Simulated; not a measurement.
Level of theory: DFT PBE, scalar-relativistic, plane waves, PAW. All cells share a 420 eV cutoff and Γ-centred k meshes spaced about 0.3 Å⁻¹ or finer (0.25 for metals, 2π included). These runs have no spin polarisation.

These are static total energies at zero pressure.

Two relaxed structures of CaTiOs2Br2:

A.

```cif
data_structure
_symmetry_space_group_name_H-M 'P4mm'
_symmetry_Int_Tables_number 99
_cell_length_a 3.6272
_cell_length_b 3.6272
_cell_length_c 11.4744
_cell_angle_alpha 90.000
_cell_angle_beta 90.000
_cell_angle_gamma 90.000
_cell_volume 150.96
loop_
_atom_site_label
_atom_site_type_symbol
_atom_site_symmetry_multiplicity
_atom_site_Wyckoff_symbol
_atom_site_fract_x
_atom_site_fract_y
_atom_site_fract_z
_atom_site_occupancy
Ca1 Ca 1 a 0.00000 0.00000 0.79405 1
Ti1 Ti 1 b 0.50000 0.50000 0.18315 1
Os1 Os 2 c 0.50000 0.00000 0.02059 1
Br1 Br 1 b 0.50000 0.50000 0.66509 1
Br2 Br 1 a 0.00000 0.00000 0.31653 1
```

B.

```cif
data_structure
_symmetry_space_group_name_H-M 'P-3m1'
_symmetry_Int_Tables_number 164
_cell_length_a 4.3547
_cell_length_b 4.3547
_cell_length_c 12.1386
_cell_angle_alpha 90.000
_cell_angle_beta 90.000
_cell_angle_gamma 120.000
_cell_volume 199.35
loop_
_atom_site_label
_atom_site_type_symbol
_atom_site_symmetry_multiplicity
_atom_site_Wyckoff_symbol
_atom_site_fract_x
_atom_site_fract_y
_atom_site_fract_z
_atom_site_occupancy
Ca1 Ca 1 a 0.00000 0.00000 0.00000 1
Ti1 Ti 1 b 0.00000 0.00000 0.50000 1
Os1 Os 2 d 0.66667 0.33333 0.47296 1
Br1 Br 2 d 0.66667 0.33333 0.87410 1
```

**Question.** Which form is favoured at zero pressure, and by what margin per atom?

**Answer.** A is lower, by 0.32 eV/atom. A has space group P4mm (No. 99), 25.2 Å³/atom and no gap on its mesh; B has space group P-3m1 (No. 164), 33.2 Å³/atom and no gap. Counting Br atoms around Ca, Os and Ti (those within 1.25 times the shortest such distance or 1.15 times the sum of covalent radii; a plus sign parts nearer from farther groups; the shortest distance is added where it is long for a bond), A has Ca 4, Ti 4, Os 2+2 from 3.8 Å and B has Ca 6, Ti 6 from 5.2 Å, Os 4 from 4.9 Å. In A, Ca is surrounded by 4 Br at 2.96 Å, 4 Os at 3.17 Å and 4 Ca at 3.63 Å; Ti has 4 Os at 2.60 Å and 4 Br at 2.99 Å; Os is surrounded by 4 Os at 2.56 Å, 2 Ti at 2.60 Å, 2 Ca at 3.17 Å, 4 Os at 3.63 Å and 2 Br at 3.85 Å; Br on its first site is surrounded by 4 Ca at 2.96 Å and 4 Br at 3.63 Å; 1 more site not described. In B, Ca has 6 Br at 2.94 Å; around Ti lie 6 Os at 2.54 Å; Os has 3 Ti at 2.54 Å and 3 Os at 2.60 Å; Br has 3 Ca at 2.94 Å. Both come from trial cells of a structure search.

No dispersion correction is applied, so the spacing and binding between layers, chains or molecules are poorly described (P4mm, P-3m1), and this can change margins and order among such cells. Spin–orbit coupling, which can matter for Os, is left out. Trial moments fell under 0.15 μB along the way in P4mm; another start might hold them. A has imaginary phonons (to 100i cm⁻¹), so it is a saddle point at this level. Other cells relaxed within their symmetry can be saddle points.

Wall times, where recorded: PBE cell relaxation (3 runs, 6 atoms), 7.2 to 9.9 min each on one thread; PBE phonon run, 22 min on 3 threads. They ran on Intel Xeon at 2.5 GHz (Skylake/Cascade Lake). Launch command of the longest: `dft run input.yaml --threads 3 --pin off --max-ram 7680MiB --backend cpu --events-out ev --progress --plain --runs-dir out`. The times give a sense of scale, and aren't a controlled comparison. The hosts were shared, and the program was a development build.
